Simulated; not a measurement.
# LaCoO3, 5 atoms: a relaxation on CPU cores

The task is to move LaCoO3 in a cell of 5 atoms to a minimum of the energy. How long does it take, and what comes out?

Method: DFT, PBE, PAW hard, scalar-relativistic, in a development build.

## (1) The system as given

It takes space group Pm-3m (No. 221, cubic). The conventional cell has a = 4.060 Å, b = 4.060 Å, c = 4.060 Å, α = 90.00°, β = 90.00°, γ = 90.00°. Co (site symmetry m-3m) has 6 O at 2.03 Å as nearest neighbours. La (site symmetry m-3m) has 12 O at 2.87 Å as nearest neighbours. O (site symmetry 4/mmm) is surrounded by 2 Co at 2.03 Å and 4 La at 2.87 Å.

Structure file:

```cif
data_structure
_symmetry_space_group_name_H-M 'Pm-3m'
_symmetry_Int_Tables_number 221
_cell_length_a 4.0598
_cell_length_b 4.0598
_cell_length_c 4.0598
_cell_angle_alpha 90.000
_cell_angle_beta 90.000
_cell_angle_gamma 90.000
_cell_volume 66.91
loop_
_atom_site_label
_atom_site_type_symbol
_atom_site_symmetry_multiplicity
_atom_site_Wyckoff_symbol
_atom_site_fract_x
_atom_site_fract_y
_atom_site_fract_z
_atom_site_occupancy
Co1 Co 1 b 0.50000 0.50000 0.50000 1
La1 La 1 a 0.00000 0.00000 0.00000 1
O1 O 3 c 0.50000 0.50000 0.00000 1
```

## (2) The calculation

input.yaml reads:

```yaml
crystal:
  lattice:
    - [4.0598, 0.0, 0.0]
    - [0.0, 4.0598, 0.0]
    - [0.0, 0.0, 4.0598]
  atoms:
    - { symbol: Co, position: [0.5, 0.5, 0.5], spin: 1.6 }
    - { symbol: La, position: [0.0, 0.0, 0.0] }
    - { symbol: O, position: [0.5, 0.5, 0.0] }
    - { symbol: O, position: [0.5, 0.0, 0.5] }
    - { symbol: O, position: [0.0, 0.5, 0.5] }
hamiltonian:
  xc: pbe
  pseudopotentials: { kind: paw }
  dispersion: none
kpoints:
  mp_grid: { kspacing: 0.2 }
magnetization:
  spin_polarized: true
relax:
  cell: {}
scf:
  occupations: { method: fermi_dirac, width: "0.1 eV" }
  lower_state_search: standard
```

Run with:

```sh
> dft run input.yaml --threads 4 --max-ram=10GiB --backend cpu --events-out ev
```

Output is read from the event file ev (JSON lines; wall_s counts from the launch). This is an excerpt: events on set-up of hardware, phases and memory, routine notices, empty fields, the tables of k points, levels and occupations and some bookkeeping fields are left out, and numbers are rounded. The stream was stored slimmed: long arrays are kept only as their count, sum of squares and largest size, and of events that repeat many times not all were kept.

ev:

```text
{"event":"step_started","wall_s":0.179,"data":{"kind":"relax"}}
{"event":"scf_started","wall_s":0.291,"data":{"index":0,"role":"production"}}
{"event":"scf_iter","wall_s":2.512,"data":{"iter":1,"output_side_evaluated":false,"harris_foulkes_ev":-13110.846829,"e_count_term_ev":0.0,"delta":0.07638,"dr2_ev":13.534451,"dr2_mag_ev":0.720745,"dr2_mag_gated":true,"dr2_onsite_ev":0.392348,"dr2_onsite_gated":true,"dr2_pauli_tau_gated":false,"ethr_ev":0.02934,"mixer_reset":true,"mag_mub":2.311147,"minority_exchange_residual_ev":0.0,"beta_mag":0.3,"m_abs_mub":2.458552}}
{"event":"scf_done","wall_s":27.641,"data":{"n_iterations":19,"n_hpsi":118291,"n_hpsi_bands":0,"free_energy_ev":-13110.45772,"lagrangian_ev":-13110.45772,"components":{"e_band":-368.046086,"e_kinetic":1629.668113,"e_local":-6134.370354,"e_nonlocal":1012.010186,"e_hartree":2047.311095,"e_xc":-577.41128,"e_vxc":-717.817023,"e_exx":0.0,"e_hubbard":0.0,"e_vhub":0.0,"e_paw":-7212.795388,"e_vpaw":-252.159095,"e_augmentation_tail":-3.598e-05,"e_vtau":0.0,"e_constraint_dc":0.0,"e_ewald":-3874.72032,"e_disp":0.0,"e_smearing":-0.149737,"e_veff_alias":-7.276e-12,"e_penalty":0.0},"n_electrons":46.0,"spin_occupation_sums":[24.03251,21.96749],"spin_contamination":0.04833,"fermi_energy_ev":11.135828,"magnetization_mub":2.065019,"absolute_magnetization_mub":2.143015,"site_moments_mub":[1.800575,-0.002853,0.04992,0.04992,0.04992],"n_hpsi_outside_levels":2736,"missing_band_search":"none_missing","greatest_one_centre_occupation":{"electrons":0.985507,"limit":2.0,"site":0,"element":"Co","l":0},"post_processed":false,"stopped_at_budget":false,"ns_held":false,"mixing_algorithm":"MSR1","scf_correction_max_component_ev_ang":0.0,"stress_scf_correction":{"not_covered":{"one_centre":true,"spin_polarization_response":true,"moment_direction_response":false,"hubbard_occupation_response":false}},"stress_pulay_correction":{"not_covered":{"density":false,"exchange":false}},"dielectric_reading":{"verdict":"not_negative","readings":[{"re":0.630751,"abs_im":0.0,"n_memories":7},{"re":0.681954,"abs_im":0.0,"n_memories":7},{"re":0.736955,"abs_im":0.0,"n_memories":7},{"re":0.715658,"abs_im":0.0,"n_memories":7}],"read_at":"this_close"}}}
{"event":"relax_step","wall_s":27.642,"data":{"step":1,"lagrangian_ev":-13110.45772,"delta_lagrangian_ev":0.0,"allowed_force_max_ev_ang":0.0,"max_displacement_ang":0.0,"n_scf":19,"n_hpsi":118291,"n_hpsi_bands":0,"accepted":true,"positions_ang":[[2.0299,2.0299,2.0299],[0.0,0.0,0.0],[2.0299,2.0299,0.0],[2.0299,0.0,2.0299],[0.0,2.0299,2.0299]],"forces_ev_ang":[[0.0,0.0,0.0],[0.0,0.0,0.0],[0.0,0.0,0.0],[0.0,0.0,0.0],[0.0,0.0,0.0]],"pressure_gpa":-20.496739,"enthalpy_ev":-13110.45772,"pulay_correction_energy_ev":0.0,"pulay_correction_pressure_gpa":0.006224,"max_stress_dev_gpa":20.496739,"basis_selection":1,"cell_ang":[[4.0598,0.0,0.0],[0.0,4.0598,0.0],[0.0,0.0,4.0598]]}}
{"event":"density_extrapolation","wall_s":27.714,"data":{"scheme":"transplant","delta_rho_rms_e_ang3":0.03899,"sad_shift_rms_e_ang3":0.107944,"n_densities":0,"n_orbital_sets":0}}
{"event":"scf_started","wall_s":27.719,"data":{"index":1,"role":"production"}}
[... left out: 1 scf_done ...]
{"event":"relax_step","wall_s":47.686,"data":{"step":2,"lagrangian_ev":-13111.22295,"delta_lagrangian_ev":-0.76523,"allowed_force_max_ev_ang":0.0,"max_displacement_ang":0.0,"n_scf":14,"n_hpsi":92610,"n_hpsi_bands":0,"accepted":true,"positions_ang":[[1.932451,1.932451,1.932451],[0.0,0.0,0.0],[1.932451,1.932451,0.0],[1.932451,0.0,1.932451],[0.0,1.932451,1.932451]],"forces_ev_ang":[[0.0,0.0,0.0],[0.0,0.0,0.0],[0.0,0.0,0.0],[0.0,0.0,0.0],[0.0,0.0,0.0]],"pressure_gpa":-3.458637,"enthalpy_ev":-13111.22295,"pulay_correction_energy_ev":0.000383,"pulay_correction_pressure_gpa":0.007177,"max_stress_dev_gpa":3.458637,"basis_selection":1,"cell_ang":[[3.864903,0.0,0.0],[0.0,3.864903,0.0],[0.0,0.0,3.864903]]}}
{"event":"density_extrapolation","wall_s":47.764,"data":{"scheme":"transplant","delta_rho_rms_e_ang3":0.03986,"sad_shift_rms_e_ang3":0.02111,"n_densities":0,"n_orbital_sets":0}}
[... left out: 1 scf_started, 1 scf_done ...]
{"event":"relax_step","wall_s":64.767,"data":{"step":3,"lagrangian_ev":-13111.233978,"delta_lagrangian_ev":-0.01103,"allowed_force_max_ev_ang":0.0,"max_displacement_ang":0.0,"n_scf":12,"n_hpsi":79777,"n_hpsi_bands":0,"accepted":true,"positions_ang":[[1.914858,1.914858,1.914858],[0.0,0.0,0.0],[1.914858,1.914858,0.0],[1.914858,0.0,1.914858],[0.0,1.914858,1.914858]],"forces_ev_ang":[[0.0,0.0,0.0],[0.0,0.0,0.0],[0.0,0.0,0.0],[0.0,0.0,0.0],[0.0,0.0,0.0]],"pressure_gpa":1.322948,"enthalpy_ev":-13111.233978,"pulay_correction_energy_ev":0.0004539,"pulay_correction_pressure_gpa":0.007362,"max_stress_dev_gpa":1.322948,"basis_selection":1,"cell_ang":[[3.829716,0.0,0.0],[0.0,3.829716,0.0],[0.0,0.0,3.829716]]}}
{"event":"density_extrapolation","wall_s":64.845,"data":{"scheme":"transplant","delta_rho_rms_e_ang3":0.0411,"sad_shift_rms_e_ang3":0.005817,"n_densities":0,"n_orbital_sets":0}}
[... left out: 1 scf_started, 1 scf_done ...]
{"event":"relax_step","wall_s":81.257,"data":{"step":4,"lagrangian_ev":-13111.235644,"delta_lagrangian_ev":-0.001667,"allowed_force_max_ev_ang":0.0,"max_displacement_ang":0.0,"n_scf":12,"n_hpsi":74289,"n_hpsi_bands":0,"accepted":true,"positions_ang":[[1.919662,1.919662,1.919662],[0.0,0.0,0.0],[1.919662,1.919662,0.0],[1.919662,0.0,1.919662],[0.0,1.919662,1.919662]],"forces_ev_ang":[[0.0,0.0,0.0],[0.0,0.0,0.0],[0.0,0.0,0.0],[0.0,0.0,0.0],[0.0,0.0,0.0]],"pressure_gpa":-0.03986,"enthalpy_ev":-13111.235644,"pulay_correction_energy_ev":0.0004345,"pulay_correction_pressure_gpa":0.007311,"max_stress_dev_gpa":0.03986,"basis_selection":1,"cell_ang":[[3.839323,0.0,0.0],[0.0,3.839323,0.0],[0.0,0.0,3.839323]]}}
[... left out: 1 scf_started, 1 scf_done ...]
{"event":"relax_step","wall_s":97.986,"data":{"step":5,"lagrangian_ev":-13111.235131,"delta_lagrangian_ev":0.0005129,"allowed_force_max_ev_ang":0.0,"max_displacement_ang":0.0,"n_scf":11,"n_hpsi":97087,"n_hpsi_bands":14782,"accepted":true,"positions_ang":[[1.919662,1.919662,1.919662],[0.0,0.0,0.0],[1.919662,1.919662,0.0],[1.919662,0.0,1.919662],[0.0,1.919662,1.919662]],"forces_ev_ang":[[0.0,0.0,0.0],[0.0,0.0,0.0],[0.0,0.0,0.0],[0.0,0.0,0.0],[0.0,0.0,0.0]],"pressure_gpa":-0.03477,"enthalpy_ev":-13111.235131,"pulay_correction_energy_ev":0.0,"pulay_correction_pressure_gpa":0.009068,"max_stress_dev_gpa":0.03477,"basis_selection":2,"cell_ang":[[3.839323,0.0,0.0],[0.0,3.839323,0.0],[0.0,0.0,3.839323]],"on_a_fresh_basis":{"stress_gpa":[[-0.03477,0.0,0.0],[0.0,-0.03477,0.0],[0.0,0.0,-0.03477]],"allowed_force_over_image_partners":false,"moments_apart":false,"pulay_correction_change":"carried"}}}
{"event":"finished","wall_s":97.989,"data":{"n_iterations":11,"converged":true,"free_energy_ev":-13111.235131,"stress_gpa":[[-0.03477,0.0,0.0],[0.0,-0.03477,0.0],[0.0,0.0,-0.03477]],"memory":{"peak_rss_gib":0.82782},"forces_ev_ang":[[0.0,0.0,0.0],[0.0,0.0,0.0],[0.0,0.0,0.0],[0.0,0.0,0.0],[0.0,0.0,0.0]]}}
{"event":"step_finished","wall_s":97.997,"data":{"kind":"relax"}}
{"event":"step_started","wall_s":97.997,"data":{"kind":"adjacent_minimum_relaxation"}}
{"event":"scf_started","wall_s":98.136,"data":{"index":5,"role":"production"}}
[... left out: 1 scf_iter ...]
{"event":"scf_done","wall_s":108.723,"data":{"n_iterations":12,"n_hpsi":71895,"n_hpsi_bands":0,"free_energy_ev":-13111.235131,"lagrangian_ev":-13111.235131,"components":{"e_band":-251.568519,"e_kinetic":1649.246685,"e_local":-5823.039136,"e_nonlocal":1012.630869,"e_hartree":1944.330828,"e_xc":-583.551066,"e_vxc":-726.26899,"e_exx":0.0,"e_hubbard":0.0,"e_vhub":0.0,"e_paw":-7213.500128,"e_vpaw":-252.805011,"e_augmentation_tail":-3.639e-05,"e_vtau":0.0,"e_constraint_dc":0.0,"e_ewald":-4097.2299,"e_disp":0.0,"e_smearing":-0.123247,"e_veff_alias":-2.001e-11,"e_penalty":0.0},"n_electrons":46.0,"spin_occupation_sums":[23.823936,22.176064],"spin_contamination":0.02725,"fermi_energy_ev":13.98293,"magnetization_mub":1.647872,"absolute_magnetization_mub":1.713644,"site_moments_mub":[1.413152,-0.0002466,0.04193,0.04193,0.04193],"n_hpsi_outside_levels":2444,"missing_band_search":"none_missing","greatest_one_centre_occupation":{"electrons":0.985733,"limit":2.0,"site":0,"element":"Co","l":0},"post_processed":false,"stopped_at_budget":false,"ns_held":false,"mixing_algorithm":"MSR1","dielectric_reading":{"verdict":"not_negative","readings":[{"re":0.974546,"abs_im":0.0,"n_memories":7},{"re":1.036511,"abs_im":0.0,"n_memories":7},{"re":0.900128,"abs_im":0.0,"n_memories":7},{"re":1.127573,"abs_im":0.0,"n_memories":7}],"read_at":"this_close"}}}
{"event":"relax_step","wall_s":109.847,"data":{"step":5,"lagrangian_ev":-13111.235131,"delta_lagrangian_ev":0.0005129,"allowed_force_max_ev_ang":0.0,"max_displacement_ang":0.0,"n_scf":11,"n_hpsi":97087,"n_hpsi_bands":14782,"accepted":true,"positions_ang":[[1.919662,1.919662,1.919662],[0.0,0.0,0.0],[1.919662,1.919662,0.0],[1.919662,0.0,1.919662],[0.0,1.919662,1.919662]],"forces_ev_ang":[[0.0,0.0,0.0],[0.0,0.0,0.0],[0.0,0.0,0.0],[0.0,0.0,0.0],[0.0,0.0,0.0]],"pressure_gpa":-0.03477,"enthalpy_ev":-13111.235131,"pulay_correction_energy_ev":0.0,"pulay_correction_pressure_gpa":0.009068,"max_stress_dev_gpa":0.03477,"basis_selection":2,"cell_ang":[[3.839323,0.0,0.0],[0.0,3.839323,0.0],[0.0,0.0,3.839323]],"on_a_fresh_basis":{"stress_gpa":[[-0.03477,0.0,0.0],[0.0,-0.03477,0.0],[0.0,0.0,-0.03477]],"allowed_force_over_image_partners":false,"moments_apart":false,"pulay_correction_change":"carried"},"told_again":true}}
{"event":"finished","wall_s":109.847,"data":{"n_iterations":11,"converged":true,"free_energy_ev":-13111.235131,"stress_gpa":[[-0.03477,0.0,0.0],[0.0,-0.03477,0.0],[0.0,0.0,-0.03477]],"memory":{"peak_rss_gib":0.826782},"forces_ev_ang":[[0.0,0.0,0.0],[0.0,0.0,0.0],[0.0,0.0,0.0],[0.0,0.0,0.0],[0.0,0.0,0.0]]}}
{"event":"step_finished","wall_s":109.859,"data":{"kind":"adjacent_minimum_relaxation"}}
```

It took 1.8 min on 4 threads of Arm Neoverse V2 (Grace), shared host; peak memory 0.9 GiB. 

## (3) Derived from the events

Where the time went, from the events:

| stage | seconds | share (%) |
| --- | --- | --- |
| start-up | 0.29 | 0 |
| first SCF | 27 | 25 |
| all after it | 82 | 75 |

The relaxation steps:

```csv
step,energy change (eV),largest force (eV/Å),pressure (GPa),volume (Å³),seconds
1,0.0000,0.0000,-20.50,66.91,28
2,-0.7652,0.0000,-3.46,57.73,48
3,-0.7763,0.0000,1.32,56.17,65
4,-0.7779,0.0000,-0.04,56.59,81
5,-0.7774,0.0000,-0.03,56.59,98
```

## (4) Results

```
                              quantity                                                        value
                           free energy                          -13111.2351 eV (-2622.2470 eV/atom)
                  electrons solved for                                                           46
                     SCF passes in all                                                           80
      total and absolute magnetisation                                                1.65, 1.71 μB
                          site moments                               Co +1.41, La -0.00, O +0.04 μB
                         largest force                                                   0.000 eV/Å
                              pressure                                                    -0.03 GPa
energy from the first step to the last      -155.5 meV/atom (a search of other states lies between)
                             wall time  1.8 min (4 threads of Arm Neoverse V2 (Grace), shared host)
```

**Reading.** Of the time up to the last event, 75 % went to the work after the first SCF. The state found has moments that add up almost wholly. Another start could end lower. With one magnetic atom in the cell no antiparallel order can form. Forces vanish by symmetry, so the stress drives the 5 steps: the pressure went from -20.50 to -0.03 GPa, and the volume changed by -15.4 %.
